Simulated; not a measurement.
CaI2, CdI2 type, relaxed with r2SCAN+rVV10: 6 runs, each a construction of maximally localised Wannier functions. The symmetry is P-3m1 (No. 164, trigonal); a = 4.468 Å, c = 6.973 Å in the conventional setting, 40.19 Å³ an atom. Ca has 6 I at 3.13 Å; I has 3 Ca at 3.13 Å. (Simulation; spin polarisation is off.)

```yaml
crystal:
  lattice:
    - [4.46800, 0.00000, 0.00000]
    - [-2.23400, 3.86940, 0.00000]
    - [0.00000, 0.00000, 6.97318]
  atoms:
    - { symbol: Ca, position: [0.00000, 0.00000, 0.00000] }
    - { symbol: I, position: [0.33333, 0.66667, 0.25409] }
    - { symbol: I, position: [0.66667, 0.33333, 0.74591] }
```

Windows count from the top of the filled bands; a dash means that no such window was set (without an outer window there is no disentanglement).

| functional | SCF mesh | trial orbitals | functions | mesh | window (eV) | frozen (eV) | Ω total (Å²) | Ω invariant (Å²) | largest spread (Å²) | least projectability |
| --- | --- | --- | --- | --- | --- | --- | --- | --- | --- | --- |
| PBE | 6×6×4 | I s, I p | 8 | 6×6×2 | – | – | 13.59 | 11.38 | 1.71 | 0.93 |
| PBE | 6×6×4 | I s, I p | 8 | 6×6×4 | – | – | 13.90 | 11.69 | 1.75 | 0.93 |
| PBE | 6×6×4 | I p | 6 | 6×6×2 | – | – | 13.75 | 13.64 | 2.32 | 0.91 |
| r2SCAN | 6×6×4 | I s, I p | 8 | 6×6×2 | – | – | 13.31 | 11.06 | 1.67 | 0.94 |
| r2SCAN | 6×6×4 | I p | 6 | 6×6×2 | – | – | 13.46 | 13.36 | 2.27 | 0.92 |
| HSE06 | 6×6×2 | I s, I p | 8 | 6×6×2 | – | – | 13.21 | 10.98 | 1.66 | 0.94 |

For I s, I p with PBE the spread goes 13.59 Å² (6×6×2), 13.90 Å² (6×6×4): finite differences on a coarse mesh understate it.

Spin-orbit coupling is left out, which matters wherever the heavy atoms make up the band edges.

Timing: 6 timed runs behind this (inputs of 3 atoms) needed 4.1 s to 2 min of wall time each (median 6 s), on 4 threads of Arm Neoverse V1. Launch command: `dft run input.yaml --threads 4 --pin off --max-ram 3686MiB --backend cpu --events-out ev --progress --plain --runs-dir out`. The hosts were shared with other jobs. The program was a development build.
